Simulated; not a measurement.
A trial structure of BeTe6 was built thus: species swapped into a database cell of WCl6 (R-3, No. 148), with Be on the W sites and Te on the Cl sites. The dimensions are guesses.

```cif
data_structure
_symmetry_space_group_name_H-M 'R-3:H'
_symmetry_Int_Tables_number 148
_cell_length_a 6.4977
_cell_length_b 6.4977
_cell_length_c 17.7261
_cell_angle_alpha 90.000
_cell_angle_beta 90.000
_cell_angle_gamma 120.000
_cell_volume 648.13
loop_
_atom_site_label
_atom_site_type_symbol
_atom_site_symmetry_multiplicity
_atom_site_Wyckoff_symbol
_atom_site_fract_x
_atom_site_fract_y
_atom_site_fract_z
_atom_site_occupancy
Be1 Be 3 a 0.00000 0.00000 0.00000 1
Te1 Te 18 f 0.69740 0.99590 0.07780 1
```

Theory: DFT PBE, scalar-relativistic, plane waves, PAW. Cutoff 420 eV, Gaussian smearing, Γ-centred meshes. Cell and atoms relax first on a coarse mesh, the cell is then made exact in the group found at 0.06 to 0.08 Å, and last on a converged mesh; the steps can't lower the symmetry of their start. No spin polarisation.

A guess keeps its type if space group and coordination stay and the shape of the cell changes little (axis ratios within about 15 %, angles within 6°); the volume may change.

Problem. Will the relaxed cell still be of the starting type?

Solution. It doesn't keep its type. The symmetry stays R-3 (No. 148). The volume per atom grows by 3.0 %, from 30.9 to 31.8 Å³. The shortest distance goes from 2.39 Å (Be–Te) to 2.58 Å (Be–Te). The ratio c/a of the conventional cell changes by a factor of 0.64. Counting neighbours within 15 % of an atom's shortest distance, the start has Be 6, Te 1 and the end Be 6, Te 2. In detail, at the end Be is surrounded by 6 Te at 2.58 Å; around Te lie 1 Be at 2.58 Å and 1 Te at 2.88 Å.

```cif
data_structure
_symmetry_space_group_name_H-M 'P 1'
_symmetry_Int_Tables_number 1
_cell_length_a 6.2391
_cell_length_b 6.2391
_cell_length_c 6.2391
_cell_angle_alpha 75.278
_cell_angle_beta 75.278
_cell_angle_gamma 75.278
_cell_volume 222.46
loop_
_atom_site_label
_atom_site_type_symbol
_atom_site_fract_x
_atom_site_fract_y
_atom_site_fract_z
_atom_site_occupancy
Be1 Be 0.00000 0.00000 0.00000 1
Te1 Te 0.80287 0.39928 0.07106 1
Te2 Te 0.19713 0.60072 0.92894 1
Te3 Te 0.39928 0.07106 0.80287 1
Te4 Te 0.07106 0.80287 0.39928 1
Te5 Te 0.60072 0.92894 0.19713 1
Te6 Te 0.92894 0.19713 0.60072 1
```

The last run used a 6×6×6 mesh for its 7-atom cell and Gaussian smearing of 0.01 eV. Spin–orbit coupling, which can matter for Te, is left out. Symmetry constrained the relaxation, so the result can be a saddle point. Another cell of the same search, in P-42m, lies 113 meV/atom lower, so this cell isn't the stable form at this level.

Time and hardware: 3 of the runs behind this (PBE cell relaxation; inputs of 7 atoms) took 73 s to 5.1 min of wall time each, on one thread of Arm Neoverse V2. Launch command: `dft run input.yaml --threads 1 --pin off --max-ram 2560MiB --backend cpu --events-out ev --progress --plain --runs-dir out`. The hosts were shared, and the program was a development build.
